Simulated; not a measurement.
A relaxed cell of HfIn4SiO6 is given with its symmetry left out. The cell was found from a structure generator's guess, not taken from experiment.

All numbers below come from DFT PBE, scalar-relativistic, plane waves, PAW. Cutoff 420 eV, Γ-centred mesh, Gaussian smearing, no spin polarisation.

```yaml
crystal:
  lattice:
    - [5.27743, 0.00000, 0.00000]
    - [-2.63872, 4.57039, 0.00000]
    - [0.00000, 0.00000, 10.55905]
  atoms:
    - { symbol: Hf, position: [0.00000, 0.00000, 0.00000] }
    - { symbol: In, position: [0.33333, 0.66667, 0.30446] }
    - { symbol: In, position: [0.33333, 0.66667, 0.69554] }
    - { symbol: In, position: [0.66667, 0.33333, 0.78919] }
    - { symbol: In, position: [0.66667, 0.33333, 0.21081] }
    - { symbol: Si, position: [0.33333, 0.66667, 0.00000] }
    - { symbol: O, position: [0.30634, 0.37162, 0.89972] }
    - { symbol: O, position: [0.62838, 0.69366, 0.10028] }
    - { symbol: O, position: [0.62838, 0.93471, 0.89972] }
    - { symbol: O, position: [0.06529, 0.37162, 0.10028] }
    - { symbol: O, position: [0.06529, 0.69366, 0.89972] }
    - { symbol: O, position: [0.30634, 0.93471, 0.10028] }
```

The zero of energy is the elements' standard structures at the same level (O₂ as a molecule); no fitted shifts are applied.

(1) Find its symmetry and describe it.

(2) How far does it lie from the elements in energy?

(3) Is it a metal?

## Answers

(1) P312 (No. 149). Conventional cell: a = 5.277 Å, c = 10.559 Å. Hf is surrounded by 6 O at 2.10 Å and 3 Si at 3.05 Å; around In on its first site lie 3 O at 2.62 Å, 3 In at 3.20 Å and 1 Si at 3.21 Å; Si is surrounded by 6 O at 1.83 Å, 3 Hf at 3.05 Å and 2 In at 3.21 Å; O has 1 Si at 1.83 Å, 1 Hf at 2.10 Å, 1 In at 2.32 Å, 4 O at 2.47–2.72 Å and 1 In at 2.62 Å; 1 more site not described.

(2) −1.80 eV/atom.

(3) It can't be told: the gap on the 12×12×4 mesh is only 0.04 eV.

The last run used a 12×12×4 mesh (in the run's order of axes) for its 12-atom cell and Gaussian smearing of 0.01 eV. Weakly bound directions are ill-defined at this level, which has no dispersion term. Spin–orbit coupling, which can matter for Hf, is left out. Small gaps are read on the mesh alone, and bands can cross between its points. A later test with randomly moved atoms led to a structure 11 meV/atom lower, so this end is a saddle point or a shallow minimum. Another cell of the same search, in P1, lies 21 meV/atom lower, so this cell isn't the stable form at this level.

Wall-clock times with 12 atoms in the input, where recorded: PBE single point, 3.6 s on 5 threads; PBE cell relaxation (2 runs), 43 s to 3.9 min each on 3 to 5 threads. They ran on Intel Xeon Platinum 8488C (Sapphire Rapids). Launch command of the longest: `dft run input.yaml --threads 3 --pin off --max-ram 10752MiB --backend cpu --events-out ev --progress --plain --runs-dir out`. This isn't a like-for-like benchmark. The hosts were shared, so the times are rough. The program was a development build.
